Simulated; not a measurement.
# Ga3AsP2 (zincblende [001] superlattice): the gap up the ladder of methods

Wanted: a ladder of band gaps for Ga3AsP2 (zincblende [001] superlattice), from density functionals to G0W0.

Calculated with an electronic-structure code; density functionals, hybrids and G0W0, plane waves, PAW.

## Step 1: The starting structure

The cell holds 12 atoms: 6 Ga, 2 As and 4 P. Its edges and angles: a = 3.900 Å, b = 3.900 Å, c = 16.510 Å, α = 90.0°, β = 90.0°, γ = 90.0°. It derives from GaAs. Regions: GaAs, 4 atoms (2 Ga and 2 As); GaP, 8 atoms (4 Ga and 4 P). The structure's axis is c.

The structure was relaxed with PBEsol. The runs that relaxed it are not among those shown.

The logs state that the PAW files were generated under PBE.

## Step 2: PBEsol on the 6×6×2 mesh

Levels along a band path and on the mesh show where this functional puts the band edges.

This step: DFT, PBEsol, plane waves, PAW; PAW set soft_1.

Input file input.yaml:

```yaml
crystal:
  lattice:
    - [3.9000961645, 0.0, 0.0]
    - [0.0, 3.9000961645, 0.0]
    - [0.0, 0.0, 16.5097913006]
  atoms:
    - { symbol: Ga, position: [0.0, 0.0, 0.0406770084] }
    - { symbol: As, position: [0.5, 0.0, 0.1281726223] }
    - { symbol: Ga, position: [0.5, 0.5, 0.215535208] }
    - { symbol: As, position: [0.0, 0.5, 0.3028977937] }
    - { symbol: Ga, position: [0.0, 0.0, 0.3903934076] }
    - { symbol: P, position: [0.5, 0.0, 0.4716572027] }
    - { symbol: Ga, position: [0.5, 0.5, 0.5530310174] }
    - { symbol: P, position: [0.0, 0.5, 0.6342792214] }
    - { symbol: Ga, position: [0.0, 0.0, 0.715535208] }
    - { symbol: P, position: [0.5, 0.0, 0.7967911945] }
    - { symbol: Ga, position: [0.5, 0.5, 0.8780393986] }
    - { symbol: P, position: [0.0, 0.5, 0.9594132133] }
kpoints:
  mp_grid: { grid: [6, 6, 2] }
  band_path:
    path:
      - [[0.0, 0.0, 0.0], [0.0, 0.5, 0.0], [0.5, 0.5, 0.0], [0.0, 0.0, 0.0], [0.0, 0.0, 0.5], [0.0, 0.5, 0.5], [0.5, 0.5, 0.5], [0.0, 0.0, 0.5]]
      - [[0.0, 0.5, 0.0], [0.0, 0.5, 0.5]]
      - [[0.5, 0.5, 0.0], [0.5, 0.5, 0.5]]
    npoints: 10
hamiltonian:
  xc: pbesol
  pseudopotentials: { kind: paw, paw: { folder: soft_1 }, xc_functional: pbe }
scf:
  occupations: { method: fermi_dirac, width: 0.02 }
  n_extra_bands: 8
output:
  eigenvalues: true
  write_density: true
  write_potential: true
  elf: true
  volumetric_format: npy
```

Run with:

```sh
$ dft run input.yaml --threads 2 --pin off --max-ram 73728MiB --backend cuda --events-out ev --progress --plain --runs-dir out --devices 1 --max-vram 13GiB
```

Numbers of over 12 decimals in the logs are rounded to 6 here.

Output:

```text
scf.n_extra_bands = 8 over 64 filled bands (N_el = 128.0): the run solves 72 bands
GPUs: using 1 of 1 available (devices: 1).
Engine: dft, x86_64-unknown-linux-gnu
Pseudopotentials: kind: paw
Pseudopotential: Ga, paw, valence charge 13, recommended cutoff 420 eV (normal), soft_1/Ga.paw
Pseudopotential: As, paw, valence charge 15, recommended cutoff 420 eV (normal), soft_1/As.paw
Pseudopotential: P, paw, valence charge 5, recommended cutoff 420 eV (normal), soft_1/P.paw
Functional definition: PBEsol
  exchange = pbesol_x
  correlation = pbesol_c
device memory: the entry about to start is reckoned to put 4.1 GiB on a device that reports 24.8 GiB free (of which the cap on the GPU budget leaves the run 13.0 GiB)
GPU FFT provider: cuFFT
GPU libraries: cuBLAS 13.8.2, cuFFT 12.4.0, cuSOLVER 12.3.4
Crystal: 12 atoms, lattice volume = 251.126 Å³
Basis set: ecut = 420 eV, 4943 PW (Γ)
Bands: 72, of which v1, the nominal top of the filled ones, is band 64 counted from 1 (63 counted from 0)
Symmetry: 8 space group operations
Space group: P-4m2 (ITA 115), of the structure as read, at distance tolerance 6.3e-5 Å
k-points: 20 of 72
Non-local potential: Ga, projectors of the file, l = 0: 2, l = 1: 2, l = 2: 3, l = 3: 1
Non-local potential: As, projectors of the file, l = 0: 2, l = 1: 2, l = 2: 3, l = 3: 1
Non-local potential: P, projectors of the file, l = 0: 2, l = 1: 2, l = 2: 1
PAW form: soft (Blöchl's): semilocal exchange-correlation on the pseudo side does not see the compensation charge
PAW frozen core: Ga, regenerated for the run's functional, and the local potential with it (the file was generated under x = pbe(κ = 0.804, μ = 0.219515), c = pbe(β = 0.066725))
PAW frozen core: As, regenerated for the run's functional, and the local potential with it (the file was generated under x = pbe(κ = 0.804, μ = 0.219515), c = pbe(β = 0.066725))
PAW frozen core: P, regenerated for the run's functional, and the local potential with it (the file was generated under x = pbe(κ = 0.804, μ = 0.219515), c = pbe(β = 0.066725))
PAW one-centre angular grid: Ga, 590 points (default); XC on 64 Gauss nodes
PAW one-centre angular grid: As, 590 points (default); XC on 64 Gauss nodes
PAW one-centre angular grid: P, 110 points (default); XC on 64 Gauss nodes
Initial density: superposition of atomic densities (chi_scale 0.1, normalization cell, long waves kept (reshape's long-wave potential 0.70 eV rms))
Initial wavefunctions: pseudopotential atomic-orbital guess
GPU buffer pool allocated for 87480 grid points (all kernels)
GPU transforms: local potential and band sums: pruned to the plane-wave sphere, on 25×27×120
Functional: x = pbesol(κ = 0.804, μ = 0.123457), c = pbesol(β = 0.046)
SCF iter   1: F=—  HF=-35051.213273 eV  |F-HF|=—  |Δ(HF+E_count)|=         —  Δρ=4.52e-2  dr2=7.07e0  ethr=3.10e-3  ⟨swp⟩=7.5  Hψ=5911  notcnv=0
preconditioner: auto → Resta (q_TF=auto, 2.438 Å⁻¹)  ε∞=4.4  [insulator: Δε(μ)=0.270 eV  Ē_g=13.176 eV  σ=0.020 eV  W_gap=1.00  n_scr=68 (ndim 8)  ℏωp=24.4 eV  f_vac=0.000  D(μ)=0.01/eV (n_scr^D=0)  ε∞_Penn≈4.4]
SCF iter   2: F=—  HF=-35050.116830 eV  |F-HF|=—  |Δ(HF+E_count)|=    1.10e0  Δρ=2.56e-2  dr2=1.12e0  ethr=3.10e-3  ⟨swp⟩=3.0  Hψ=1939  notcnv=0  defer=51
SCF iter   3: F=—  HF=-35049.899782 eV  |F-HF|=—  |Δ(HF+E_count)|=   2.17e-1  Δρ=7.92e-3  dr2=2.02e-1  ethr=8.77e-4  ⟨swp⟩=2.0  Hψ=1823  notcnv=0  defer=58
SCF iter   4: F=—  HF=-35049.869317 eV  |F-HF|=—  |Δ(HF+E_count)|=   3.05e-2  Δρ=1.88e-3  dr2=1.25e-2  ethr=1.57e-4  ⟨swp⟩=3.5  Hψ=2855  notcnv=0  defer=58
SCF iter   5: F=—  HF=-35049.866874 eV  |F-HF|=—  |Δ(HF+E_count)|=   2.44e-3  Δρ=1.22e-3  dr2=2.95e-3  ethr=9.74e-6  ⟨swp⟩=2.5  Hψ=2888  notcnv=0  defer=60
SCF iter   6: F=—  HF=-35049.867985 eV  |F-HF|=—  |Δ(HF+E_count)|=   1.11e-3  Δρ=3.88e-4  dr2=4.42e-4  ethr=2.31e-6  ⟨swp⟩=2.0  Hψ=2523  notcnv=0  defer=60
SCF iter   7: F=—  HF=-35049.868109 eV  |F-HF|=—  |Δ(HF+E_count)|=   1.23e-4  Δρ=9.89e-5  dr2=2.78e-5  ethr=3.45e-7  ⟨swp⟩=2.0  Hψ=2660  notcnv=0  defer=60
SCF iter   8: F=—  HF=-35049.868493 eV  |F-HF|=—  |Δ(HF+E_count)|=   3.84e-4  Δρ=3.74e-5  dr2=2.17e-6  ethr=2.17e-8  ⟨swp⟩=2.0  Hψ=2702  notcnv=0  defer=60
SCF iter   9: F=—  HF=-35049.868500 eV  |F-HF|=—  |Δ(HF+E_count)|=   7.38e-6  Δρ=1.29e-5  dr2=3.67e-7  ethr=1.70e-9  ⟨swp⟩=2.0  Hψ=2460  notcnv=0  defer=60
SCF iter  10: F=-35049.868501 eV  HF=-35049.868501 eV  |F-HF|=4.44e-8  |Δ(HF+E_count)|=   3.83e-7  Δρ=4.15e-6  dr2=3.43e-8  ethr=7.81e-11  ⟨swp⟩=11.8  Hψ=5782  notcnv=0
SCF 1 converged in 10 iterations: F = -35049.868501 eV  dr2 = 3.43e-8
[...]
device memory: the entry about to start is reckoned to put 3.4 GiB on a device that reports 39.2 GiB free (of which the cap on the GPU budget leaves the run 13.0 GiB)
NSCF: frozen V_eff on 93 k-points
SCF converged after 10 iterations
Free energy (F): -35049.868501 eV
Harris-Foulkes:  -35049.868501 eV  (|F-HF|=4.44e-8)
Internal energy: -35049.868501 eV  (E = F + TS)
E sigma→0 (E₀):  -35049.868501 eV
Fermi energy:    8.007010 eV
--- Per-component energies (eV) ---
  E_band       = -886.994064
  E_kinetic    = 1142.899274
  E_local      = -16314.108311  (includes V_loc(G=0)·N_el)
  E_nonlocal   = -1204.906833
  E_hartree    = 9460.674401
  E_xc         = -806.413142
  E_vxc        = -729.204137  (∫ρ·V_xc dr)
  E_paw        = -17829.306113  (= ΣΔE_a)
  E_vpaw       = -2703.033897  (= ΣTr[D̂ρ^β])
  E_aug_tail   = -0.001268  (compensation charges beyond the density's cutoff)
  E_ewald      = -9506.001628
  E_core_change = 7.295120  (= ΣΔE_core)
  E_smearing   = -0.000000  (= −TS)
  E_closure    = 0.000000  (closes the sum)
  Σ components = -35049.868501   (vs F -35049.868501, Δ=0.00e0)
--- Band table (eV; the first three rows and the last of 20) ---
  k-point 0: bands = [... 60 lower, 6.3495, 7.3256, 7.3820, 7.3820, 8.6350, 8.6786, 8.7300, 8.8966, ... 4 higher]
  k-point 1: bands = [... 60 lower, 6.8515, 6.8515, 7.1777, 7.1777, 8.6448, 8.6562, 9.1562, 9.2735, ... 4 higher]
  k-point 2: bands = [... 60 lower, 6.4318, 6.5189, 6.6406, 7.2838, 8.9911, 9.4071, 9.6017, 9.6766, ... 4 higher]
  k-point 19: bands = [... 60 lower, 4.3681, 4.4156, 4.4676, 4.4676, 9.2452, 9.2452, 9.4115, 9.4115, ... 4 higher]
```

It took 7.5 s on 1 × NVIDIA H100 80GB HBM3 (shared by 6 runs) with 2 threads of AMD EPYC 7R13 (Zen 3), shared host; peak memory 1.1 GiB.

Numbers from this step:

```
filled bands         : 64
gap                  : 1.253 eV
valence top at       : Γ
conduction bottom at : Γ
least direct gap     : 1.253 eV
```

Over mesh and path the gap is 1.253 eV, direct, at k = Γ.

## Step 3: PBEsol+SOC on the 6×6×2 mesh

This run has two-component orbitals with spin-orbit coupling.

This step: DFT, PBEsol with spin-orbit coupling, plane waves, PAW; PAW set soft_1.

input.yaml, as its differences from that of step 2:

```diff
@@ -22,17 +22,19 @@
     path:
-      - [[0.0, 0.0, 0.0], [0.0, 0.5, 0.0], [0.5, 0.5, 0.0], [0.0, 0.0, 0.0], [0.0, 0.0, 0.5], [0.0, 0.5, 0.5], [0.5, 0.5, 0.5], [0.0, 0.0, 0.5]]
-      - [[0.0, 0.5, 0.0], [0.0, 0.5, 0.5]]
-      - [[0.5, 0.5, 0.0], [0.5, 0.5, 0.5]]
-    npoints: 10
+      - [0.0, 0.0, 0.0]
+      - [0.0, 0.5, 0.0]
+      - [0.5, 0.5, 0.0]
+      - [0.0, 0.0, 0.5]
+      - [0.0, 0.5, 0.5]
+      - [0.5, 0.5, 0.5]
+    npoints: 1
 hamiltonian:
   xc: pbesol
-  pseudopotentials: { kind: paw, paw: { folder: soft_1 }, xc_functional: pbe }
+  pseudopotentials: { kind: paw_fr, paw: { folder: soft_1 }, xc_functional: pbe }
 scf:
   occupations: { method: fermi_dirac, width: 0.02 }
-  n_extra_bands: 8
+  n_extra_bands: 16
+magnetization:
+  noncollinear: true
+  spin_orbit: true
 output:
   eigenvalues: true
-  write_density: true
-  write_potential: true
-  elf: true
-  volumetric_format: npy
```

Output:

```text
[...]
GPUs: using 1 of 1 available (devices: 1).
[...]
non-collinear run that drives no moment, with spin-orbit: no starting moment large enough to seed its density (crystal.atoms[].spin), no starting occupations that ask for one, no magnetisation constraint and no magnetic field, so the semilocal B_xc is pinned to zero
[...]
GPU FFT provider: cuFFT
GPU libraries: cuBLAS 13.8.2, cuFFT 12.4.0, cuSOLVER 12.3.4
Crystal: 12 atoms, lattice volume = 251.126 Å³
Basis set: ecut = 420 eV, 4943 PW (Γ)
Bands: 144, of which v1, the nominal top of the filled ones, is band 128 counted from 1 (127 counted from 0)
Symmetry: 8 space group operations + 8 with time reversal
[...]
k-points: 20 of 72
Projection manifold: j_resolved (fully-relativistic pseudo-atomic orbitals)
[...]
GPU buffer pool allocated for 87480 grid points (all kernels)
[...]
site 7: m = (+0.0000, +0.0000, +0.0000) μB, |m| = 0.0000 μB  (R = 0.98 Å)
  site 8: m = (+0.0000, +0.0000, +0.0000) μB, |m| = 0.0000 μB  (R = 0.98 Å)
  site 9: m = (+0.0000, +0.0000, +0.0000) μB, |m| = 0.0000 μB  (R = 0.98 Å)
  site 10: m = (+0.0000, +0.0000, +0.0000) μB, |m| = 0.0000 μB  (R = 0.98 Å)
  site 11: m = (+0.0000, +0.0000, +0.0000) μB, |m| = 0.0000 μB  (R = 0.98 Å)
Free energy (F): -35050.578890 eV
[...]
Internal energy: -35050.578890 eV  (E = F + TS)
E sigma→0 (E₀):  -35050.578890 eV
Fermi energy:    8.035706 eV
[...]
--- Band table (eV; the first three rows and the last of 20) ---
  k-point 0: bands = [... 124 lower, 7.4052, 7.4052, 7.4522, 7.4522, 8.6356, 8.6356, 8.6782, 8.6782, ... 12 higher]
  k-point 1: bands = [... 124 lower, 7.1112, 7.1112, 7.2504, 7.2504, 8.6445, 8.6445, 8.6557, 8.6557, ... 12 higher]
  k-point 2: bands = [... 124 lower, 6.6349, 6.6461, 7.2874, 7.2925, 8.9902, 8.9912, 9.4062, 9.4063, ... 12 higher]
  k-point 19: bands = [... 124 lower, 4.4669, 4.4669, 4.4852, 4.4852, 9.2324, 9.2324, 9.2570, 9.2570, ... 12 higher]
[key lines of the parts left out:]
SCF converged after 11 iterations
Magnetization: |M| = 0.0000 μB,  M = (+0.0000, +0.0000, +0.0000) μB
```

Elapsed: 7.9 s, on 1 × NVIDIA H100 80GB HBM3 (shared by 6 runs) with 2 threads; peak memory 1.2 GiB; 11 s of CPU time.

Numbers from this step:

```yaml
gap: 1.183 eV
valence_top_at: Γ
conduction_bottom_at: Γ
least_direct_gap: 1.183 eV
```

Over mesh and listed points the gap is 1.183 eV, direct, at k = Γ. PBEsol+SOC against PBEsol: 1.183 − 1.253 = −0.070 eV, with the same mesh, set of files (read in its fully relativistic form for the spin-orbit run) and cutoff, and both edges at the same k points. The spin-orbit run sees mesh and listed points alone, so its gap is an upper bound: the coupling can move an edge off these points, the more so as this crystal has no centre of inversion, and the change over the zone, its sign included where it is small, is not known.

## Step 4: HSE06 on the 4×4×2 mesh

HSE06 mixes in a quarter of exact exchange at short range.

This step: DFT, HSE06, plane waves, PAW; PAW set soft_1.

input.yaml, as its differences from that of step 3:

```diff
@@ -19,3 +19,3 @@
 kpoints:
-  mp_grid: { grid: [6, 6, 2] }
+  mp_grid: { grid: [4, 4, 2] }
   band_path:
@@ -30,10 +30,7 @@
 hamiltonian:
-  xc: pbesol
-  pseudopotentials: { kind: paw_fr, paw: { folder: soft_1 }, xc_functional: pbe }
+  xc: hse06
+  pseudopotentials: { kind: paw, paw: { folder: soft_1 } }
 scf:
-  occupations: { method: fermi_dirac, width: 0.02 }
-  n_extra_bands: 16
-magnetization:
-  noncollinear: true
-  spin_orbit: true
+  occupations: { method: fixed }
+  n_extra_bands: 8
 output:
```

Output:

```text
[...]
GPUs: using 1 of 1 available (devices: 1).
[...]
davidson cushion auto → on  (no smearing: the cushion is to keep the highest requested band from converging to the state above it; pin scf.eigensolver.cushion to override)
[...]
GPU FFT provider: cuFFT
GPU libraries: cuBLAS 13.8.2, cuFFT 12.4.0, cuSOLVER 12.3.4
Crystal: 12 atoms, lattice volume = 251.126 Å³
Basis set: ecut = 420 eV, 4943 PW (Γ)
[...]
E sigma→0 (E₀):  -35445.341836 eV
Fermi energy:    7.069788 eV
[...]
--- Band table (eV; the first three rows and the last of 12) ---
  k-point 0: bands = [... 60 lower, 5.9675, 7.0221, 7.0698, 7.0698, 9.1282, 9.2121, 9.3632, 9.3853, ... 4 higher]
  k-point 1: bands = [... 60 lower, 6.4913, 6.4913, 6.8724, 6.8724, 9.1097, 9.1246, 9.6729, 9.7890, ... 4 higher]
  k-point 2: bands = [... 60 lower, 6.0213, 6.1591, 6.2088, 6.8269, 9.7310, 9.8177, 9.8732, 10.2198, ... 4 higher]
  k-point 11: bands = [... 60 lower, 3.8410, 3.8984, 3.9674, 3.9674, 9.6976, 9.6976, 9.8640, 9.8640, ... 4 higher]
[key lines of the parts left out:]
Free energy (F): -35445.341836 eV
```

Elapsed: 56 s, on 1 × NVIDIA H100 80GB HBM3 (shared by 6 runs) with 2 threads; peak memory 1.9 GiB; 83 s of CPU time.

Numbers from this step:

| Item | Value |
| --- | --- |
| gap | 2.040 eV |
| valence top at | Γ |
| conduction bottom at | Z |
| least direct gap | 2.058 eV |
| exact-exchange fraction | 0.25 |

Over mesh and listed points the gap is 2.040 eV, from k = Γ to k = (0.000, 0.000, 0.500). The least direct gap found is 2.058 eV, at k = Γ. HSE06 against PBEsol: 2.040 − 1.253 = +0.787 eV. The runs also differ in mesh (6×6×2 and 4×4×2), and the conduction bottom lies at another k point, so how much of this comes from the functional alone is not known. The program's warnings for this run: metallic iterate.

(Part 1 of 2 ends here.)

[Paths, hosts, dates, memory and timing lines, banners, echoed tables and standing remarks are left out of the program output.]

[Logs are printed without paths, hosts, clocks, repeated set-up lines and the standing remarks that a program may print on its own settings, such as how far it seeks lower states.]

[Runs of the session that timed out or met a known fault of the program may be left out.]

[Cells called generated may have been cut or substituted from an entry of the Crystallography Open Database or the Materials Project.]

[Hosts, paths, dates, database ids (printed as entryN), source tags and the programs' standing remarks are cut or masked in the printed files.]

[Where an RPA ε∞ is given, it is that of the G0W0 mesh and is not shown converged in it. Names of k-points follow the symmetry that the program found, which can be lower than the space group named. Band edges on a path are those of the sampled points; other points can move an edge, and change direct to indirect where valleys lie close.]

[Hybrid gaps are those of their k-mesh and are not shown converged in it.]
